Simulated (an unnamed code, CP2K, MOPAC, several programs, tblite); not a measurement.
Energy against volume for CsPbF3 in the cubic perovskite structure, at fixed shape and fractional coordinates, computed by several methods (PBE and r2SCAN, where shown, with plane waves in the unnamed code); the cell shown is that of r2SCAN. It is cubic, Pm-3m (No. 221); conventional cell a = 4.834 Å, 22.60 Å³ an atom. Cs has 12 F at 3.42 Å; Pb has 6 F at 2.42 Å; F has 2 Pb at 2.42 Å and 4 Cs at 3.42 Å. (Calculated; spin-unpolarised; the phase may be known or hypothetical.) Energies count from each curve's lowest point; fits are third-order Birch-Murnaghan.

```xyz
5
Lattice="4.8343 0.0000 0.0000 0.0000 4.8343 0.0000 0.0000 0.0000 4.8343" Properties=species:S:1:pos:R:3 pbc="T T T"
Cs    0.0000    0.0000    0.0000
Pb    2.4171    2.4171    2.4171
F     2.4171    2.4171    0.0000
F     2.4171    0.0000    2.4171
F     0.0000    2.4171    2.4171
```

GFN2-xTB (tblite), on the shape of the cell shown, as a cluster of 40 atoms at the zone centre:
```csv
V (Å³/atom),E (meV/atom)
19.884,200.01
21.240,131.52
22.596,77.91
23.952,34.97
25.307,0.00
```
The lowest point is an end point, so the minimum isn't bracketed.

PM7 (MOPAC), on the shape of the cell shown, as a cluster of 40 atoms at the zone centre:

| V (Å³/atom) | E (meV/atom) |
| --- | --- |
| 19.884 | 0.00 |
| 21.240 | 113.58 |
| 22.596 | 219.19 |
| 23.952 | 324.70 |
| 25.307 | 431.60 |

The lowest point is an end point, so the minimum isn't bracketed.

light PBE (260 eV, its own mesh), on the shape of the cell shown:

| V (Å³/atom) | E (meV/atom) |
| --- | --- |
| 20.788 | 198.45 |
| 21.692 | 93.29 |
| 22.596 | 108.73 |
| 23.500 | 118.96 |
| 24.404 | 83.17 |
| 25.307 | 0.00 |

The points scatter about a smooth fit, as a low cutoff and a light mesh can make them, so no fit is quoted.

PBE, on the shape of its own relaxed cell:
```tsv
V (Å³/atom)	E (meV/atom)
22.182	12.29
22.890	2.96
23.598	0.00
24.306	2.28
25.014	8.80
```
V₀ = 23.62 Å³ an atom and B₀ = 39 GPa.

PBE/DZVP (CP2K), on the shape of the cell shown:
```tsv
V (Å³/atom)	E (meV/atom)
19.884	99.83
21.240	37.02
22.596	4.71
23.952	0.00
25.307	12.94
```
The points scatter about a smooth fit, so no fit is quoted.

Wall times, where recorded: PBE single point in the unnamed code (11 runs, 5 atoms), 0.44 to 1.1 s each on 2 threads. They ran on Arm Neoverse V2. The hosts were shared, and the unnamed code was a development build.
